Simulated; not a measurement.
All numbers below come from DFT PBE, scalar-relativistic, plane waves, PAW, and for the lanthanide a 4f-in-core norm-conserving potential. Settings: cutoff 630 eV, Γ-centred meshes spaced at most about 0.3 Å⁻¹, and about 0.25 Å⁻¹ or finer for metals (2π included), Gaussian smearing. No spin polarisation.

All energies are static (0 K, no zero-point motion).

Compare these two cells of Li3Dy, each relaxed at this level.

A.

```cif
data_structure
_symmetry_space_group_name_H-M 'Fm-3m'
_symmetry_Int_Tables_number 225
_cell_length_a 7.1715
_cell_length_b 7.1715
_cell_length_c 7.1715
_cell_angle_alpha 90.000
_cell_angle_beta 90.000
_cell_angle_gamma 90.000
_cell_volume 368.84
loop_
_atom_site_label
_atom_site_type_symbol
_atom_site_symmetry_multiplicity
_atom_site_Wyckoff_symbol
_atom_site_fract_x
_atom_site_fract_y
_atom_site_fract_z
_atom_site_occupancy
Li1 Li 4 b 0.50000 0.00000 0.00000 1
Li2 Li 8 c 0.25000 0.75000 0.75000 1
Dy1 Dy 4 a 0.00000 0.00000 0.00000 1
```

B.

```cif
data_structure
_symmetry_space_group_name_H-M 'P4/mmm'
_symmetry_Int_Tables_number 123
_cell_length_a 5.3804
_cell_length_b 5.3804
_cell_length_c 3.2888
_cell_angle_alpha 90.000
_cell_angle_beta 90.000
_cell_angle_gamma 90.000
_cell_volume 95.21
loop_
_atom_site_label
_atom_site_type_symbol
_atom_site_symmetry_multiplicity
_atom_site_Wyckoff_symbol
_atom_site_fract_x
_atom_site_fract_y
_atom_site_fract_z
_atom_site_occupancy
Li1 Li 1 c 0.50000 0.50000 0.00000 1
Li2 Li 2 e 0.50000 0.00000 0.50000 1
Dy1 Dy 1 a 0.00000 0.00000 0.00000 1
```

Task: Which form is favoured at zero pressure, and by what margin per atom?

Result: B is lower, by 44 meV/atom. A has the BiF3 (D0_3) type, space group Fm-3m (No. 225), 23.1 Å³/atom and no gap on its mesh; B has space group P4/mmm (No. 123), 23.8 Å³/atom and no gap. Counting all near atoms (those within 1.25 times the shortest distance at each site; a plus sign parts nearer from farther groups), A has Li 8+6, Dy 8+6 and B has Li 10+4, Dy 10+4. The lower one is the more open, so pressure narrows the difference. Even the lower one lies +0.18 eV/atom against the reference forms of the elements (uncorrected), so neither is stable at this level. In A, around Li on a site of symmetry m-3m lie 8 Li at 3.11 Å and 6 Dy at 3.59 Å; around Li on a site of symmetry -43m lie 4 Dy at 3.11 Å, 4 Li at 3.11 Å and 6 Li at 3.59 Å; Dy is surrounded by 8 Li at 3.11 Å and 6 Li at 3.59 Å. In B, Li on a site of symmetry 4/mmm has 10 Li at 3.15–3.29 Å and 4 Dy at 3.80 Å; around Li on a site of symmetry mmm lie 4 Dy at 3.15 Å, 6 Li at 3.15–3.29 Å and 4 Li at 3.80 Å; around Dy lie 8 Li at 3.15 Å, 2 Dy at 3.29 Å and 4 Li at 3.80 Å. Both come from invented guesses. The lowest form computed isn't among them: it has space group P4/mmm (No. 123), 22.6 Å³/atom and lies 75 meV/atom below the best shown.

Cells relaxed within their symmetry can be saddle points. Some types were kept out of the candidates beforehand, so the set may lack a known form.

The lanthanide is trivalent by construction, without f bands, f moments or other valences.
